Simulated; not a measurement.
input.yaml

```yaml
crystal:
  lattice:
    - [3.2753416026, 0.0, 0.0]
    - [-1.6376708013, 2.8365290339, 0.0]
    - [0.0, 0.0, 5.1053566628]
  atoms:
    - { symbol: Sc, position: [0.3333333333, 0.6666666667, 0.25] }
    - { symbol: Sc, position: [0.6666666667, 0.3333333333, 0.75] }
hamiltonian:
  xc: pbesol
  pseudopotentials:
    kind: paw
    paw:
      Sc: "pseudopotentials/Sc.paw"
basis:
  ecutwfc: 420
  fft_grid_basis: typed
kpoints:
  mp_grid: { grid: [18, 18, 10], shift: [0, 0, 0] }
magnetization:
  spin_polarized: false
scf:
  occupations: { method: fermi_dirac, width: 0.1 }
```

Terminal output

```
Warning: the record states the generating functional pbe (its physics header spells it `PBE`), which answers neither for hamiltonian.xc's functional nor for the pbesol family's — results may be inconsistent (PPs are generated against a specific XC)
Engine: dft, x86_64-unknown-linux-gnu
Pseudopotentials: kind: paw
Pseudopotential: Sc, paw, valence charge 11, recommended cutoff 420 eV (normal) 
Functional definition: PBEsol
  exchange = pbesol_x
  correlation = pbesol_c
Crystal: 2 atoms, lattice volume = 47.432 Å³
Basis set: ecut = 420 eV, 953 PW (Γ)
Bands: 15, of which v1, the nominal top of the filled ones, is band 11 counted from 1 (10 counted from 0)
Symmetry: 24 space group operations
Space group: P63/mmc (ITA 194), of the structure as read, at distance tolerance 3.6e-5 Å
k-points: 222 of 3240
Non-local potential: Sc, projectors of the file, l = 0: 3, l = 1: 2, l = 2: 3, l = 3: 1
PAW form: soft (Blöchl's): semilocal exchange-correlation on the pseudo side does not see the compensation charge
PAW frozen core: Sc, regenerated for the run's functional, and the local potential with it (the file was generated under x = pbe(κ = 0.804, μ = 0.2195149727645171), c = pbe(β = 0.06672455060314922))
PAW one-centre angular grid: Sc, 590 points (default); XC on 64 Gauss nodes
Initial density: superposition of atomic densities (neutral atoms: chi_scale 0, normalization atom), corrected by the library's trained network
Initial wavefunctions: pseudopotential atomic-orbital guess
Functional: x = pbesol(κ = 0.804, μ = 0.12345679012345678), c = pbesol(β = 0.046)
SCF iter   1: F=—  HF=-4222.804220 eV  |F-HF|=—  |Δ(HF+E_count)|=         —  Δρ=4.27e-3  dr2=8.18e-3  ethr=1.77e-3  ⟨swp⟩=3.2  Hψ=13673  notcnv=0
SCF iter   2: F=—  HF=-4222.801502 eV  |F-HF|=—  |Δ(HF+E_count)|=   2.72e-3  Δρ=2.09e-3  dr2=2.22e-3  ethr=3.72e-5  ⟨swp⟩=1.8  Hψ=6039  notcnv=0
SCF iter   3: F=—  HF=-4222.800883 eV  |F-HF|=—  |Δ(HF+E_count)|=   6.19e-4  Δρ=1.45e-4  dr2=6.58e-6  ethr=1.01e-5  ⟨swp⟩=3.0  Hψ=6168  notcnv=0
SCF iter   4: F=—  HF=-4222.800887 eV  |F-HF|=—  |Δ(HF+E_count)|=   4.06e-6  Δρ=2.36e-5  dr2=1.75e-7  ethr=2.99e-8  ⟨swp⟩=2.0  Hψ=4084  notcnv=0
iter 5 did not close the SCF: its close was put off for the readings that it lacked (scf_convergence_deferred on its scf_iter line)
SCF iter   5: F=-4222.800887 eV  HF=-4222.800887 eV  |F-HF|=6.68e-10  |Δ(HF+E_count)|=   1.86e-7  Δρ=2.64e-6  dr2=1.36e-9  ethr=7.95e-10  ⟨swp⟩=2.0  Hψ=5319  notcnv=0
SCF iter   6: F=-4222.800887 eV  HF=-4222.800887 eV  |F-HF|=1.55e-11  |Δ(HF+E_count)|=  8.49e-10  Δρ=2.61e-7  dr2=2.34e-11  ethr=6.19e-12  ⟨swp⟩=1.0  Hψ=10096  notcnv=0
SCF 1 converged in 6 iterations: F = -4222.800887 eV  dr2 = 2.34e-11
SCF converged after 6 iterations
Free energy (F): -4222.800887 eV
Harris-Foulkes:  -4222.800887 eV  (|F-HF|=1.55e-11)
Internal energy: -4222.680263 eV  (E = F + TS)
E sigma→0 (E₀):  -4222.740575 eV
Entropy (-TS):   -0.120624 eV (-60.312 meV/atom)
Fermi energy:    9.593830 eV
--- Per-component energies (eV) ---
  E_band       = -326.145583
  E_kinetic    = 521.244419
  E_local      = -1655.724384  (includes V_loc(G=0)·N_el)
  E_nonlocal   = 169.005839
  E_hartree    = 563.944782
  E_xc         = -206.241340
  E_vxc        = -256.514678  (∫ρ·V_xc dr)
  E_paw        = -1864.196676  (= ΣΔE_a)
  E_vpaw       = -232.046354  (= ΣTr[D̂ρ^β])
  E_aug_tail   = 0.000020  (compensation charges beyond the density's cutoff)
  E_ewald      = -1750.970972
  E_core_change = 0.258050  (= ΣΔE_core)
  E_smearing   = -0.120624  (= −TS)
  E_closure    = -0.000000  (closes the sum)
  Σ components = -4222.800887   (vs F -4222.800887, Δ=0.00e0)
```

The run behind this (2 atoms in its input) took 11 s (wall time) on one thread (processor not recorded). The program was a development build.
